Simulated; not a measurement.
Guessed and relaxed cells of Sb2Se5

The guess for Sb2Se5 was proposed by analogy with related compounds (P-3m1, No. 164). Its size is a guess.

start.cif

```cif
data_structure
_symmetry_space_group_name_H-M 'P-3m1'
_symmetry_Int_Tables_number 164
_cell_length_a 4.0000
_cell_length_b 4.0000
_cell_length_c 13.8500
_cell_angle_alpha 90.000
_cell_angle_beta 90.000
_cell_angle_gamma 120.000
_cell_volume 191.91
loop_
_atom_site_label
_atom_site_type_symbol
_atom_site_symmetry_multiplicity
_atom_site_Wyckoff_symbol
_atom_site_fract_x
_atom_site_fract_y
_atom_site_fract_z
_atom_site_occupancy
Sb1 Sb 2 d 0.66667 0.33333 0.86000 1
Se1 Se 2 c 0.00000 0.00000 0.41400 1
Se2 Se 2 d 0.33333 0.66667 0.74000 1
Se3 Se 1 a 0.00000 0.00000 0.00000 1
```

Level of theory: DFT PBE, scalar-relativistic, plane waves, PAW. Cutoff 420 eV, Gaussian smearing, Γ-centred meshes. Cell and atoms relax first on a coarse mesh, the cell is then made exact in the group found at 0.06 to 0.08 Å, and last on a converged mesh; the steps can't lower the symmetry of their start. No spin polarisation.

end.cif

```cif
data_structure
_symmetry_space_group_name_H-M 'P-3m1'
_symmetry_Int_Tables_number 164
_cell_length_a 3.9774
_cell_length_b 3.9774
_cell_length_c 15.8088
_cell_angle_alpha 90.000
_cell_angle_beta 90.000
_cell_angle_gamma 120.000
_cell_volume 216.59
loop_
_atom_site_label
_atom_site_type_symbol
_atom_site_symmetry_multiplicity
_atom_site_Wyckoff_symbol
_atom_site_fract_x
_atom_site_fract_y
_atom_site_fract_z
_atom_site_occupancy
Sb1 Sb 2 d 0.66667 0.33333 0.87755 1
Se1 Se 2 c 0.00000 0.00000 0.43079 1
Se2 Se 2 d 0.33333 0.66667 0.77650 1
Se3 Se 1 a 0.00000 0.00000 0.00000 1
```

The symmetry stays P-3m1 (No. 164). The volume per atom grows by 12.9 %, from 27.4 to 30.9 Å³. The shortest distance goes from 2.38 Å (Se–Se) to 2.19 Å (Se–Se). The ratio c/a of the conventional cell changes by a factor of 1.15.

- Volume per atom: 30.9 Å³
- Density: 4.9 g/cm³
- Formation energy: −0.08 eV/atom
- Gap on the 12×12×2 mesh of the 7-atom cell: 0 eV (a metal)

Formation energies are uncorrected and refer to the elements' standard structures at the same level.

The last run used Gaussian smearing of 0.10 eV. Weakly bound directions are ill-defined at this level, which has no dispersion term. These runs have no spin–orbit coupling, which can matter for Sb. The reference form of Se is held partly by dispersion forces, which this level lacks. A later test with randomly moved atoms came back to the same energy, though modes that don't fit the test's cell weren't probed. Another cell of the same search, in C2/m, lies 55 meV/atom lower, so this cell isn't the stable form at this level.

Run times: 3 of the runs behind this (PBE cell relaxation; inputs of 7 atoms) took 14 s to 11 min of wall time each, on one thread of Intel Xeon 6975P-C (Granite Rapids). Launch command: `dft run input.yaml --threads 1 --pin off --max-ram 2560MiB --backend cpu --events-out ev --progress --plain --runs-dir out`. The hosts were shared, so the times are rough. The program was a development build.
